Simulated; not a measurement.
# Forms of Ga₂GeO₂: one energy to predict

Method: DFT PBE, scalar-relativistic, plane waves, PAW. All cells share a 420 eV cutoff and Γ-centred k meshes spaced at most about 0.3 Å⁻¹ (about 0.25 or finer for metals, 2π included). No spin polarisation.

All energies are static (0 K, no zero-point motion). Rows are sorted by volume; energies count from the lowest form computed. Coordination counts O atoms around Ga and Ge (those within 1.25 times the shortest such distance or 1.15 times the sum of covalent radii; a plus sign parts nearer from farther groups; the shortest distance is added where it is long for a bond). The table shows 5 of 6 forms computed.

| row | form | source | atoms | coordination | V (Å³/atom) | gap on mesh (eV) | ΔE (meV/atom) |
| --- | --- | --- | --- | --- | --- | --- | --- |
| 1 | P4_2/mmc | invented | 10 | Ga 2+2, Ge 8 from 3.4 Å | 14.3 | 0 | ? |
| 2 | P-3m1 | invented | 5 | Ga 3, Ge 6 from 3.5 Å | 15.0 | 0 | 0 |
| 3 | P-3m1 | invented | 5 | Ga 3 from 2.3 Å, Ge 6 from 2.4 Å | 15.2 | 0 | 358 |
| 4 | P4mm | invented | 5 | Ga 1, Ge 4 | 16.8 | 0 | 367 |
| 5 | P6/mmm | invented | 5 | Ga 6 from 3.0 Å, Ge 2 | 22.1 | 0 | 827 |

The cell of row 1:

```yaml
crystal:
  lattice:
    - [5.62631, 0.00000, 0.00000]
    - [0.00000, 5.62631, 0.00000]
    - [0.00000, 0.00000, 4.52873]
  atoms:
    - { symbol: Ga, position: [0.50000, 0.23134, 0.00000] }
    - { symbol: Ga, position: [0.50000, 0.76867, 0.00000] }
    - { symbol: Ga, position: [0.76867, 0.50000, 0.50000] }
    - { symbol: Ga, position: [0.23134, 0.50000, 0.50000] }
    - { symbol: Ge, position: [0.00000, 0.00000, 0.75000] }
    - { symbol: Ge, position: [0.00000, 0.00000, 0.25000] }
    - { symbol: O, position: [0.27002, 0.50000, 0.00000] }
    - { symbol: O, position: [0.72998, 0.50000, 0.00000] }
    - { symbol: O, position: [0.50000, 0.27002, 0.50000] }
    - { symbol: O, position: [0.50000, 0.72998, 0.50000] }
```

Task: Estimate the missing energy, and say where the row ranks.

Result: 290 meV/atom, which puts it above row 2 and below row 3. The shortest distance is 1.99 Å (Ga–O) in row 1 and 1.94 Å (Ga–O) in the lowest form (row 2). Row 1 holds Ge–Ge chains (shortest 2.26 Å); in the lowest form (row 2) the shortest Ge–Ge distance is 3.10 Å.

An observed structure of this formula, if there is one, may be missing.

Weakly bound directions are ill-defined at this level, which has no dispersion term (P-3m1 at 15.0 Å³/atom, P-3m1 at 15.2 Å³/atom, P4mm, P6/mmm), and this can change margins and order among such cells. Cells relaxed within their symmetry can be saddle points. Some structure types and database cells were kept out of the candidates from the start, so a known form may be missing.
